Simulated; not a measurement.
# Kick test of a cell of LiPt

It comes from a database structure that was distorted and then relaxed.

These are results of DFT PBE, scalar-relativistic, plane waves, PAW, not measurements. Cutoff 420 eV; k points 24×24×14 on the computed 2-atom cell (Γ-centred); Gaussian smearing, width 0.10 eV; no spin polarisation.

The cell below (2 atoms, space group P-6m2 (No. 187)) is relaxed within its symmetry.

```yaml
crystal:
  lattice:
    - [2.76096, 0.00000, 0.00000]
    - [-1.38048, 2.39106, 0.00000]
    - [0.00000, 0.00000, 4.22263]
  atoms:
    - { symbol: Li, position: [0.66667, 0.33333, 0.50000] }
    - { symbol: Pt, position: [0.33333, 0.66667, 0.00000] }
```

For the test a repeat of it with 8 atoms (edges 2.76, 4.78, 8.45 Å) was strained at random (σ = 1.5 % a component), the atoms were moved at random (σ = 0.15 Å), and all was relaxed again on a coarse 8×4×4 mesh (in the run’s order of axes) with 0.20 eV smearing, with no symmetry imposed.

These runs have no spin–orbit coupling, which can matter for Pt.

Question: Does it come back?

Answer: It returns, within 1 meV/atom of the unmoved cell on that mesh and with the same symmetry when read at 0.1 Å (Cm at 0.01 Å, so small strains and shifts remain). No instability shows in this cell; modes of other wave vectors, which need another repeat, aren't tested.

Wall-clock times, where recorded: PBE single point (8 atoms), 14 s; PBE cell relaxation (2 runs, 2 to 8 atoms), 68 s to 2.6 min each. They ran on one thread of Arm Neoverse V2. Launch command: `dft run input.yaml --threads 1 --pin off --max-ram 2560MiB --backend cpu --events-out ev --progress --plain --runs-dir out`. This isn't a like-for-like benchmark. The hosts were shared, and the program was a development build.
